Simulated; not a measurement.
# PbI2: the cost of one run

Program: an electronic-structure code. Level of theory: DFT PBEsol, scalar-relativistic. These are calculated values, not measurements.

## 1. The starting structure

The structure is trigonal, space group P-3m1 (No. 164). Conventional cell: a = 4.555 Å, b = 4.555 Å, c = 6.977 Å, α = 90.00°, β = 90.00°, γ = 120.00°. Pb (site symmetry -3m) is surrounded by 6 I at 3.21 Å. Around I (site symmetry 3m) lie 3 Pb at 3.21 Å.

Structure file:

```xyz
3
Lattice="4.5550 0.0000 0.0000 -2.2775 3.9447 0.0000 0.0000 0.0000 6.9770" Properties=species:S:1:pos:R:3 pbc="T T T"
Pb    0.0000    0.0000    0.0000
I     0.0000    2.6298    1.8489
I     2.2775    1.3149    5.1281
```

Atoms are numbered in the order of the input: Pb1, I2, I3.

## 2. The deformed structure

Space group P-3m1 before, P-3m1 after.

## 3. All-electron LAPW

The input, input.yaml:

```yaml
crystal:
  lattice:
    - [4.5094518372, 0.0, 0.0]
    - [-2.2547259186, 3.9052998482, 0.0]
    - [0.0, 0.0, 6.977]
  atoms:
    - { symbol: Pb, position: [0.0, 0.0, 0.0] }
    - { symbol: I, position: [0.3333333333, 0.6666666667, 0.265] }
    - { symbol: I, position: [0.6666666667, 0.3333333333, 0.735] }
kpoints:
  mp_grid: { grid: [8, 8, 5] }
  band_path:
    path:
      - [0.0, 0.0, 0.0]
      - [0.5, 0.0, 0.0]
      - [0.3333333333, 0.3333333333, 0.0]
      - [0.0, 0.0, 0.0]
      - [0.0, 0.0, 0.5]
      - [0.5, 0.0, 0.5]
      - [0.3333333333, 0.3333333333, 0.5]
      - [0.0, 0.0, 0.5]
      - [0.5, 0.0, 0.5]
    npoints: 5
scf:
  occupations: { method: fermi_dirac, width: 0.02 }
hamiltonian:
  xc: pbesol
  pseudopotentials: { kind: all_electron, lapw: { basis_error: 0.001 } }
output:
  forces: true
  stress: true
  eigenvalues: true
```

On the command line:

```bash
> dft run input.yaml --threads 1 --pin off --max-ram 4096MiB --backend cpu --events-out ev --progress --plain --runs-dir out
```

**Question.** How long does this run take on 1 thread of Arm Neoverse V1, shared host, and how much memory does it need?

About 50 s, with a peak of 0.46 GiB.
